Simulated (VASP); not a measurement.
The system is TiSe.

```xyz
2
Lattice="0.0000 3.1030 3.1030 3.1030 0.0000 3.1030 3.1030 3.1030 0.0000" Properties=species:S:1:pos:R:3 pbc="T T T"
Ti    0.0000    0.0000    0.0000
Se    1.5515    1.5515    1.5515
```

The cell comes from a database or a generator and needn't be the stable form of this composition.

Program: VASP 6.6.1. Alike in all runs: task single point; potentials or basis VASP PAW PBE potentials, release 64 (Ti_sv, Se); cell as given; cutoff (eV) 520.

Question: Order these runs on this cell by their band gap on the k mesh, lowest first.
A. level PBE; spin off; k mesh 8 × 8 × 8; smearing fermi-dirac 0.05 eV
B. level PBE+U; spin collinear, ferromagnetic start; U Ti d U = 3 eV; k mesh 5 × 5 × 5; smearing gaussian 0.05 eV
C. level PBEsol+U; spin collinear, ferromagnetic start; U Ti d U = 2 eV; k mesh 5 × 5 × 5; smearing gaussian 0.05 eV

Answer: A (metal), C (0.20 eV), B (0.87 eV).

Caveats: an odd mesh through Γ misses points on the zone boundary, where band edges often lie (some runs).

Not every run made on this cell is shown here.

Wall-clock times with 2 atoms in the input: PBEsol+U single point, 24 s on one MPI rank of AMD EPYC 9R45 (Zen 5); PBE single point, 39 s on one MPI rank of AMD EPYC 7R43 (Zen 3); PBE+U single point, 45 s on one MPI rank of AMD EPYC 7R13 (Zen 3). The times give a sense of scale, and aren't a controlled comparison. The hosts were shared with other jobs.
